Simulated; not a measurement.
Two free-standing sheets computed with an electronic-structure code: TiTe2 (2H monolayer, relaxed with r2SCAN, a = 3.767 Å); ZnBr2 (2H monolayer, relaxed with r2SCAN, a = 3.652 Å). These are one-electron levels of isolated sheets against the vacuum level; interface dipoles and quasiparticle corrections are left out. All cells are spin-unpolarised, without nuclear motion, and some may be hypothetical.

| level | TiTe2 valence top (eV) | TiTe2 conduction bottom (eV) | ZnBr2 valence top (eV) | ZnBr2 conduction bottom (eV) |
| --- | --- | --- | --- | --- |
| PBE | -5.40 | -5.15 | -6.73 | -4.05 |
| r2SCAN | -5.70 | -5.14 | -7.11 | -3.84 |
| HSE06 | -5.97 | -4.90 | -7.52 | -3.67 |
| PBE0 | -6.31 | -4.57 | -7.89 | -3.35 |

Work out the band offsets of the pair with HSE06.
Valence offset: -5.97 − (-7.52) = 1.55 eV, with TiTe2 on top. Conduction offset: |-4.90 − (-3.67)| = 1.23 eV, with TiTe2 lower.

Which type of alignment is that, and where do carriers collect?
Type I: both edges of TiTe2 lie inside the gap of ZnBr2, so electrons and holes collect in TiTe2. All levels in the table give this type.

What is the lattice mismatch?
(3.652 − 3.767)/3.767 = -3.1 %, so a stack forms a moiré pattern or strains both layers.

Do the edges of TiTe2 straddle the water redox levels at pH 0, −4.44 and −5.67 eV?
The conduction bottom, -4.90 eV, lies 0.46 eV below H⁺/H₂, and the valence top, -5.97 eV, 0.30 eV below O₂/H₂O: no.

Spin-orbit coupling is left out, which matters wherever the heavy atoms make up the band edges.

Where an edge lies off the special points, it is a point of the mesh or the k point where a search put PBE's edge or least direct gap, reused for the other functionals, whose own edges may lie a little apart; PBE's own value is read along its path and can be a few hundredths of an eV high.

The meshes of the hybrids are coarse, so their gaps aren't converged to the digits shown.

For some runs the program warns that the potential is rough where the density is thin, which bears on empty states near the vacuum.

Run times: 12 timed runs behind this (inputs of 3 atoms) took 7.6 s to 2.4 min of wall time each (median 24 s), on 2 to 4 threads of AMD EPYC 7R13 (Zen 3) or Arm Neoverse N1, plus one NVIDIA H100 GPU for 4 of the runs. Of these: PBE band structure (2 runs), 10 to 13 s each on 2 to 4 threads; HSE06 single point (2 runs), 30 s to 2.4 min each on 2 to 4 threads, plus one NVIDIA H100 GPU for one of the runs. Each time covers all that its run computed. The hosts were shared with other jobs. The program was a development build.
